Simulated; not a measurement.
Method: DFT PBE, scalar-relativistic, plane waves, PAW, and for the lanthanide a 4f-in-core norm-conserving potential. All cells share a 690 eV cutoff and Γ-centred k meshes spaced about 0.3 Å⁻¹ or finer (0.25 for metals, 2π included). No spin polarisation.

These are static total energies at zero pressure.

Two relaxed structures of TmInF4:

1. Space group P4/mmm (No. 123), tetragonal, a = 3.802 Å, c = 6.666 Å. Tm has 8 F at 2.27 Å; In has 8 F at 2.82 Å (long against covalent radii, as for large ions); around F lie 2 Tm at 2.27 Å, 1 F at 2.49 Å, 4 F at 2.69 Å and 2 In at 2.82 Å.

2. Space group Cmmm (No. 65), orthorhombic, a = 8.284 Å, b = 8.635 Å, c = 3.508 Å. Tm has 6 F at 2.09–2.20 Å; around In lie 4 F at 2.70 Å, 2 F at 2.99 Å and 2 In at 3.51 Å; F on a site of symmetry m2m has 2 Tm at 2.20 Å, 1 F at 2.65 Å and 1 In at 2.99 Å; around F on a site of symmetry 2mm lie 1 Tm at 2.09 Å and 2 In at 2.70 Å.

Question: Which form is favoured at zero pressure, and by what margin per atom?

Answer: Cell 1 is lower, by 24 meV/atom. Cell 1 has space group P4/mmm (No. 123), 16.1 Å³/atom and a gap of 1.94 eV on its mesh; cell 2 has Tm and In ordered on rutile sites, space group Cmmm (No. 65), 20.9 Å³/atom and a gap of 2.62 eV. Counting F atoms around In and Tm (those within 1.25 times the shortest such distance or 1.15 times the sum of covalent radii, 1.27 where that leaves under three; a plus sign parts nearer from farther groups; the shortest distance is added where it exceeds 1.18 times the sum of covalent radii), cell 1 has Tm 8, In 8 from 2.8 Å and cell 2 has Tm 6, In 4+2 from 2.7 Å. The denser one is the lower, and pressure would at first widen the difference. Both come from trial cells of a structure search, whose lowest cell (C2, 22.4 Å³/atom) lies 49 meV/atom below the lower of the two.

No dispersion correction is applied, so the spacing and binding between layers, chains or molecules are poorly described (Cmmm), and this can change margins and order among such cells. Kohn–Sham gaps at this level usually fall short of measured ones. With atoms moved at random, cell 1 came back. Cell 2 had no clear such test and can be a saddle point. Some structure types and database cells were kept out of the candidates from the start, so a known form may be missing.

The lanthanide is trivalent by construction, without f bands, f moments or other valences.

Run times: 3 of the runs behind this (PBE cell relaxation; inputs of 6 atoms) took 72 s to 8.7 min of wall time each, on one thread of Arm Neoverse V1. Launch command: `dft run input.yaml --threads 1 --pin off --max-ram 2816MiB --backend cpu --events-out ev --progress --plain --runs-dir out`. The hosts were shared, so the times are rough. The program was a development build.
